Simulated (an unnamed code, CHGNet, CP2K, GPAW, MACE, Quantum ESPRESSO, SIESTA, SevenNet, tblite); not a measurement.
**CP2K on generalised stacking fault on (111) (shuffle set) of a GaAs-GaSb solid solution (48 atoms): settings against a plane-wave reference**

How do the settings of CP2K change the result for generalised stacking fault on (111) (shuffle set) of a GaAs-GaSb solid solution (48 atoms)? A plane-wave run serves as the yardstick.

Method: the method is named at each step, in CP2K 2026.2.

## 1. Set-up

The cell holds 48 atoms: 24 Ga, 10 Sb and 14 As. Cell: a = 8.267 Å, b = 7.159 Å, c = 20.485 Å, α = 90.0°, β = 81.3°, γ = 90.0°. Zinc-blende GaAs lattice (a = 5.8453 Å, the value set for the mixture), cell with z along [111], 2 x 1 x 2 periods; the third cell vector is tilted by 0.750 of 1/2[1-10] and lengthened by 0 Å, so the cell holds one fault (shuffle set); displaced by a Gaussian of 0.01 Å; 10 of 24 As sites given to Sb at random (lattice constant by Vegard's rule between GaAs and GaSb). Then every atom was moved at random, 0.02 Å r.m.s. a Cartesian component. The structure's axis is c.

The yardstick, on the same geometry:

```
method                 : Kohn-Sham DFT, PBE, PAW, plane waves (unnamed code); cutoff 420 eV, Γ point, fermi-dirac smearing of 0.05 eV; PAW set soft_2
r.m.s. force component : 0.6675 eV/Å
longest force          : 2.353 eV/Å
pressure               : 4.926 GPa
SCF cycles             : 11
time                   : 12 s on 8 threads of Arm Neoverse V1, shared host
CPU time               : 84 s
```

## 2. PBE, DZVP-MOLOPT-SR, 800/60 Ry, diagonalisation

Method: Kohn-Sham DFT, PBE, GTH-PBE pseudopotentials, Gaussian and plane waves, DZVP-MOLOPT-SR-GTH, diagonalisation.

The input, input.inp:

```
&GLOBAL
  PROJECT cell
  RUN_TYPE ENERGY_FORCE
  PRINT_LEVEL LOW
&END GLOBAL
&FORCE_EVAL
  METHOD QS
  STRESS_TENSOR ANALYTICAL
  &DFT
    BASIS_SET_FILE_NAME BASIS_MOLOPT
    POTENTIAL_FILE_NAME GTH_POTENTIALS
    &MGRID
      CUTOFF 800
      REL_CUTOFF 60
      NGRIDS 5
    &END MGRID
    &QS
      EPS_DEFAULT 1.0E-12
    &END QS
    &SCF
      SCF_GUESS ATOMIC
      EPS_SCF 1.0E-06
      MAX_SCF 200
      ADDED_MOS 33
      &DIAGONALIZATION
        ALGORITHM STANDARD
      &END DIAGONALIZATION
      &SMEAR ON
        METHOD FERMI_DIRAC
        ELECTRONIC_TEMPERATURE [K] 580
      &END SMEAR
      &MIXING
        METHOD BROYDEN_MIXING
        ALPHA 0.15
        NBROYDEN 8
      &END MIXING
      &PRINT
        &RESTART OFF
        &END RESTART
      &END PRINT
    &END SCF
    &XC
      &XC_FUNCTIONAL PBE
      &END XC_FUNCTIONAL
    &END XC
    &PRINT
      &MULLIKEN ON
      &END MULLIKEN
      &HIRSHFELD ON
        SHAPE_FUNCTION DENSITY
      &END HIRSHFELD
      &MO ON
        EIGENVALUES T
        OCCUPATION_NUMBERS T
        MO_INDEX_RANGE 205 228
        &EACH
          QS_SCF 0
        &END EACH
        ADD_LAST NUMERIC
      &END MO
    &END PRINT
  &END DFT
  &SUBSYS
    &CELL
      A 8.26650 0.00000 0.00000
      B 0.00000 7.15900 0.00000
      C 3.09994 0.00000 20.24871
    &END CELL
    &COORD
      Ga 6.21267 3.55545 18.98074
      Sb 6.18960 3.58057 1.27526
      Ga 6.16577 5.91534 2.12713
      As 6.18494 5.95135 4.65903
      Ga 10.36274 3.59833 18.99936
      As 2.08646 3.55623 1.24732
      Ga 2.05012 5.91240 2.12551
      As 2.08110 6.00082 4.62541
      Ga 4.12638 0.01947 18.99754
      As 4.14321 7.14891 1.29673
      Ga 4.11852 2.39268 2.12247
      As 4.15712 2.39454 4.66247
      Ga 4.12669 4.74627 5.48801
      As 4.14253 4.72530 7.96625
      Ga 6.20153 1.19534 5.47525
      Sb 6.21959 1.13864 7.97880
      Ga 6.15144 3.58501 8.86792
      Sb 6.21213 3.53225 11.38585
      Ga 6.23082 5.99087 12.22394
      Sb 6.22014 5.97633 14.75139
      Ga 8.27535 7.14454 19.00139
      Sb 8.25261 0.01360 1.27810
      Ga 8.27709 2.40141 2.07246
      As 8.22092 2.40141 4.60516
      Ga 8.25356 4.76653 5.47444
      Sb 8.28250 4.75644 8.05332
      Ga 2.06501 1.18159 5.47120
      As 2.10870 1.20128 8.01039
      Ga 2.05083 3.61930 8.82783
      As 2.10879 3.59203 11.39273
      Ga 2.06247 5.99344 12.20471
      As 10.36040 5.93674 14.74693
      Ga 4.14359 0.01997 8.79989
      As 4.11626 0.02463 11.41136
      Ga 4.14410 2.35187 12.23468
      As 4.15300 2.38924 14.79715
      Ga 4.10657 4.78744 15.62836
      Sb 4.15325 4.76167 18.13576
      Ga 6.20324 1.21896 15.60264
      Sb 6.19706 1.18474 18.17463
      Ga 8.26091 7.14361 8.89830
      Sb 8.25589 0.01919 11.38443
      Ga 8.29972 2.37571 12.21341
      As 8.23330 2.38037 14.70725
      Ga 8.27226 4.76295 15.63018
      As 8.24591 4.78099 18.14062
      Ga 10.32773 1.18460 15.57895
      Sb 10.33157 1.15518 18.14021
    &END COORD
    &KIND Ga
      BASIS_SET DZVP-MOLOPT-SR-GTH-q13
      POTENTIAL GTH-PBE-q13
    &END KIND
    &KIND Sb
      BASIS_SET DZVP-MOLOPT-SR-GTH-q5
      POTENTIAL GTH-PBE-q5
    &END KIND
    &KIND As
      BASIS_SET DZVP-MOLOPT-SR-GTH-q5
      POTENTIAL GTH-PBE-q5
    &END KIND
  &END SUBSYS
  &PRINT
    &FORCES ON
    &END FORCES
    &STRESS_TENSOR ON
    &END STRESS_TENSOR
  &END PRINT
&END FORCE_EVAL
```

Started as:

```console
$ OMP_NUM_THREADS=2 cp2k.psmp -i input.inp > output.txt
```

Numbers of over 12 decimals in the logs are rounded to 6 here.

The log of the run:

```text
CP2K| version string:                                       CP2K version 2026.2
 CP2K| Input file name                                                 input.inp
 GLOBAL| Basis set file name                                        BASIS_MOLOPT
 GLOBAL| Potential file name                                      GTH_POTENTIALS
 GLOBAL| Run type                                                   ENERGY_FORCE
 GLOBAL| Total number of message passing processes                             1
 GLOBAL| Number of threads for this process                                    2
 TOTAL NUMBERS AND MAXIMUM NUMBERS
  Total number of            - Atomic kinds:                                   3
                             - Atoms:                                         48
                             - Shell sets:                                    48
                             - Shells:                                       288
                             - Primitive Cartesian functions:                250
                             - Cartesian basis functions:                   1056
                             - Spherical basis functions:                    912
  Maximum angular momentum of- Orbital basis functions:                        3
                             - Local part of the GTH pseudopotential:          0
                             - Non-local part of the GTH pseudopotential:      4
 SCF PARAMETERS         Density guess:                                    ATOMIC
                        max_scf:                                             200
                        eps_scf:                                        1.00E-06
                        added MOs                                        33    0
                        Mixing method:                            BROYDEN_MIXING
                                                charge density mixing in g-space
                        Smear method:                                FERMI_DIRAC
                        Electronic temperature [K]:                        580.0
                        Electronic temperature [a.u.]:                  1.84E-03
                        Accuracy threshold:                             1.00E-10
 Extrapolation method: initial_guess
 Number of electrons:                                                        432
 Number of occupied orbitals:                                                216
 Number of molecular orbitals:                                               249
 Number of orbital functions:                                                912
 Number of independent orbital functions:                                    912
 SCF WAVEFUNCTION OPTIMIZATION
  Step     Update method      Convergence         Total energy    Change
     1 NoMix/Diag. 0.15E+00     1.16769421     -1936.2861238163 -1.94E+03
     2 Broy./Diag. 0.15E+00     0.04948109     -1934.2201819637  2.07E+00
     3 Broy./Diag. 0.15E+00     0.17268777     -1933.4811195863  7.39E-01
     4 Broy./Diag. 0.15E+00     0.03606842     -1933.1342232012  3.47E-01
[...]
16 Broy./Diag. 0.15E+00     0.00000363     -1933.5915898425 -3.96E-05
    17 Broy./Diag. 0.15E+00     0.00000040     -1933.5916096309 -1.98E-05
  *** SCF run converged in    17 steps ***
  Electronic density on regular grids:       -431.9999999925        0.0000000075
  Core density on regular grids:              431.9999999994       -0.0000000006
  Total charge density on r-space grids:        0.0000000068
  Total charge density g-space grids:           0.0000000068
  Overlap energy of the core charge distribution:               2.76597e-07
  Self energy of the core charge distribution:              -2644.457217
  Core Hamiltonian energy:                                    770.829043
  Hartree energy:                                             221.530514
  Exchange-correlation energy:                               -281.488428
  Electronic entropic energy:                                  -0.00552142
  Fermi energy:                                                 0.162148
  Total energy:                                             -1933.591610
  Total energy (extrapolated to T->0):                      -1933.588849
 MO| EIGENVALUES AND OCCUPATION NUMBERS
 MO|
 MO|  Index      Eigenvalue [a.u.]        Eigenvalue [eV]             Occupation
 MO|    205               0.119242               3.244739               2.000000
 MO|    206               0.121058               3.294158               2.000000
 MO|    207               0.121761               3.313295               2.000000
[...]
MO|    227               0.207300               5.640908               0.000000
 MO|    228               0.213463               5.808617               0.000000
 MO| Sum:                                                             432.000000
 MO| E(Fermi):            0.162148 a.u.          4.412270 eV
 !-----------------------------------------------------------------------------!
                     Mulliken Population Analysis
 #  Atom  Element  Kind  Atomic population                           Net charge
       1     Ga       1         13.086009                             -0.086009
       2     Sb       2          4.640073                              0.359927
       3     Ga       1         13.031960                             -0.031960
[...]
47     Ga       1         12.899462                              0.100538
      48     Sb       2          4.621275                              0.378725
 # Total charge                            432.000000                  0.000000
 !-----------------------------------------------------------------------------!
 !-----------------------------------------------------------------------------!
                           Hirshfeld Charges
  #Atom  Element  Kind  Ref Charge     Population                    Net charge
      1       Ga     1      13.000         12.884                         0.116
      2       Sb     2       5.000          5.052                        -0.052
      3       Ga     1      13.000         12.895                         0.105
[...]
47       Ga     1      13.000         12.875                         0.125
     48       Sb     2       5.000          5.045                        -0.045
  Total Charge                                                           -0.000
 !-----------------------------------------------------------------------------!
 ENERGY| Total FORCE_EVAL ( QS ) energy [hartree]          -1933.591609
 FORCES| Atomic forces [hartree/bohr]
 FORCES|   Atom     x               y               z               |f|
 FORCES|      1  7.51900767E-03  8.36159083E-03  2.33809658E-02   2.59445802E-02
 FORCES|      2  1.18842980E-02  3.04400231E-03 -2.61927313E-02   2.89233757E-02
 FORCES|      3 -1.43129841E-02  1.32813389E-02  2.32214618E-02   3.03396072E-02
[...]
FORCES|     47 -3.28805730E-03 -4.71563960E-03 -1.85775610E-02   1.94467054E-02
 FORCES|     48 -5.60309760E-03  1.66203740E-02 -6.64810469E-03   1.87571008E-02
 FORCES| Sum    -2.54520365E-03  8.37658002E-04  3.73765199E-03
 FORCES| Total atomic force                                       4.59888845E-03
 STRESS| Analytical stress tensor [bar]
 STRESS|                        x                   y                   z
 STRESS|      x        1.19993972675E+05  -1.78343381906E+03   1.34511904807E+04
 STRESS|      y       -1.78343381906E+03   2.02254382437E+04  -3.98783364942E+03
 STRESS|      z        1.34511904807E+04  -3.98783364942E+03   3.11259694481E+04
 STRESS| 1/3 Trace                                             5.71151267888E+04
```

Banners, paths, timers and routine set-up lines are dropped from the logs unmarked, and long logs keep their key lines alone; longer cuts are marked.

Numbers from this run, and their distance from the reference:

```yaml
r_m_s_force_component: 0.6832 eV/Å
r_m_s_difference_of_force_components: 29.28 meV/Å
longest_difference_of_force_vectors: 105.7 meV/Å
force_difference_over_r_m_s_force: 4.386 %
slope_of_forces_against_the_reference_s: 1.023
correlation_of_force_components: 0.9993
pressure: 5.712 GPa
pressure_difference: 0.7852 GPa
```

Length of the force difference by element (eV/Å):

```
element  atoms   mean   most
     As     14  0.023  0.041
     Ga     24  0.063   0.11
     Sb     10  0.027  0.038
```

The surroundings of Sb16, picked at random, nearest first, numbered as they follow in the input and with coordinates relative to it.

```
atom      x      y      z  distance (Å)  bonds  Hirshfeld charge (e)     Fx     Fy  Fz (eV/Å)
Sb16   0.00   0.00   0.00          0.00      4                 -0.04   0.13   1.00       0.10
Ga33  -2.08  -1.12   0.82          2.50      4                  0.13  -1.09  -1.30       0.92
Ga15  -0.02   0.06  -2.50          2.50      4                  0.12  -0.08  -0.42      -1.35
Ga41   2.04  -1.15   0.92          2.52      4                  0.09   1.37   0.36      -0.78
Ga17  -0.07   2.45   0.89          2.60      4                  0.09  -0.55  -0.20      -0.46
 As4  -0.03  -2.35  -3.32          4.07      4                 -0.16   0.12   0.46      -0.30
Sb26   2.06  -3.54   0.07          4.10      4                 -0.04  -0.78   0.50      -0.65
As12  -2.06   1.26  -3.32          4.10      4                 -0.15  -0.25   0.15      -0.37
As28  -4.11   0.06   0.03          4.11      4                 -0.17  -0.49   0.26      -0.14
```

Forces lie 4.4 % from the reference's.

## 3. PBE, SZV-MOLOPT-SR, 800/60 Ry, diagonalisation

Method: Kohn-Sham DFT, PBE, GTH-PBE pseudopotentials, Gaussian and plane waves, SZV-MOLOPT-SR-GTH, diagonalisation.

Edit input.inp of step 2 so:

```diff
@@ -23,3 +23,3 @@
       MAX_SCF 200
-      ADDED_MOS 33
+      ADDED_MOS 24
       &DIAGONALIZATION
@@ -69,6 +69,31 @@
     &COORD
-[... 48 atom lines left out: the same atoms as in the first run ...]
+      SCALED
+      Ga 0.40003 0.49664 0.93738
+      Sb 0.72514 0.50015 0.06298
+      Ga 0.70648 0.82628 0.10505
+      As 0.66191 0.83131 0.23009
+      Ga 0.90172 0.50263 0.93830
+      As 0.22930 0.49675 0.06160
+      Ga 0.20864 0.82587 0.10497
+      As 0.16609 0.83822 0.22843
+      Ga 0.14734 0.00272 0.93821
+      As 0.47719 0.99859 0.06404
+      Ga 0.45891 0.33422 0.10482
+      As 0.41654 0.33448 0.23026
+      Ga 0.39757 0.66298 0.27103
+      As 0.35359 0.66005 0.39342
+      Ga 0.64880 0.16697 0.27040
+      Sb 0.60462 0.15905 0.39404
+      Ga 0.57991 0.50077 0.43795
+      Sb 0.54062 0.49340 0.56230
+      Ga 0.52736 0.83683 0.60369
+      Sb 0.47926 0.83480 0.72851
+[... 24 atom lines left out ...]
+      Ga 0.71123 0.66531 0.77191
+      As 0.66155 0.66783 0.89589
+      Ga 0.96083 0.16547 0.76938
+      Sb 0.91386 0.16136 0.89587
     &END COORD
     &KIND Ga
-      BASIS_SET DZVP-MOLOPT-SR-GTH-q13
+      BASIS_SET SZV-MOLOPT-SR-GTH-q13
       POTENTIAL GTH-PBE-q13
@@ -76,3 +101,3 @@
     &KIND Sb
-      BASIS_SET DZVP-MOLOPT-SR-GTH-q5
+      BASIS_SET SZV-MOLOPT-SR-GTH-q5
       POTENTIAL GTH-PBE-q5
@@ -80,3 +105,3 @@
     &KIND As
-      BASIS_SET DZVP-MOLOPT-SR-GTH-q5
+      BASIS_SET SZV-MOLOPT-SR-GTH-q5
       POTENTIAL GTH-PBE-q5
```

Started as:

```console
$ OMP_NUM_THREADS=1 cp2k.psmp -i input.inp > output.txt
```

The log of the run:

```text
CP2K| version string:                                       CP2K version 2026.2
 CP2K| Input file name                                                 input.inp
 GLOBAL| Basis set file name                                        BASIS_MOLOPT
 GLOBAL| Potential file name                                      GTH_POTENTIALS
 GLOBAL| Run type                                                   ENERGY_FORCE
 GLOBAL| Total number of message passing processes                             1
 GLOBAL| Number of threads for this process                                    1
 TOTAL NUMBERS AND MAXIMUM NUMBERS
  Total number of            - Atomic kinds:                                   3
                             - Atoms:                                         48
[... lines left out ...]
                        Smear method:                                FERMI_DIRAC
[... lines left out ...]
 Number of electrons:                                                        432
[... lines left out ...]
  Step     Update method    Convergence         Total energy    Change
[... lines left out ...]
  *** SCF run converged in    19 steps ***
[... lines left out ...]
  Fermi energy:                                                 0.181039
  Total energy:                                             -1932.953362
  Total energy (extrapolated to T->0):                      -1932.952126
[... lines left out ...]
 MO| E(Fermi):            0.181039 a.u.          4.926317 eV
[... lines left out ...]
 !-----------------------------------------------------------------------------!
 !-----------------------------------------------------------------------------!
                           Hirshfeld Charges
  #Atom  Element  Kind  Ref Charge     Population                    Net charge
      1       Ga     1      13.000         12.873                         0.127
      2       Sb     2       5.000          5.054                        -0.054
      3       Ga     1      13.000         12.887                         0.113
[...]
47       Ga     1      13.000         12.865                         0.135
     48       Sb     2       5.000          5.040                        -0.040
  Total Charge                                                           -0.000
 !-----------------------------------------------------------------------------!
 ENERGY| Total FORCE_EVAL ( QS ) energy [hartree]          -1932.953351
 FORCES| Atomic forces [hartree/bohr]
 FORCES|   Atom     x               y               z               |f|
 FORCES|      1  1.27879643E-03  8.06094524E-03  2.75557555E-02   2.87390644E-02
 FORCES|      2  1.94143373E-02  3.60261646E-03 -3.05463264E-02   3.63727012E-02
 FORCES|      3 -1.44768150E-02  1.41851794E-02  2.66906685E-02   3.35140160E-02
[...]
FORCES|     47 -4.57595644E-03 -5.86370688E-03 -1.52189167E-02   1.69392403E-02
 FORCES|     48 -4.94006433E-03  2.15613289E-02 -1.32257308E-02   2.57723707E-02
 FORCES| Sum    -2.54378907E-03  8.33665334E-04  3.73596761E-03
 FORCES| Total atomic force                                       4.59601074E-03
 STRESS| Analytical stress tensor [bar]
 STRESS|                        x                   y                   z
 STRESS|      x        1.23736569288E+05  -2.91142794658E+03   1.98553297012E+04
 STRESS|      y       -2.91142794658E+03   3.02188028254E+04  -7.73764419972E+03
 STRESS|      z        1.98553297012E+04  -7.73764419972E+03   4.69171182662E+04
 STRESS| 1/3 Trace                                             6.69574967931E+04
```

Against the reference:

| Item | Value |
| --- | --- |
| r.m.s. force component | 0.7928 eV/Å |
| r.m.s. difference of force components | 178.3 meV/Å |
| longest difference of force vectors | 568.8 meV/Å |
| force difference over r.m.s. force | 26.71 % |
| slope of forces against the reference's | 1.17 |
| correlation of force components | 0.9848 |
| pressure | 6.696 GPa |
| pressure difference | 1.769 GPa |

This is a coarse setting, run to see what it loses.

Against the first run (4.4 %), the force difference from the reference is 27 %, with 312 basis functions against 912: the smaller basis costs accuracy.

[end of part 1 of 3]

[Also dropped from logs without a mark: logging warnings of Python, and SIESTA's first energy breakdown and zero terms.]

[Logs are printed without paths, hosts, clocks, repeated set-up lines and the standing remarks that a program may print on its own settings, such as how far it seeks lower states.]

[Hosts, paths, dates, database ids (printed as entryN), source tags and the programs' standing remarks are cut or masked in the printed files.]

[This study's Quantum ESPRESSO runs used version 7.5.]
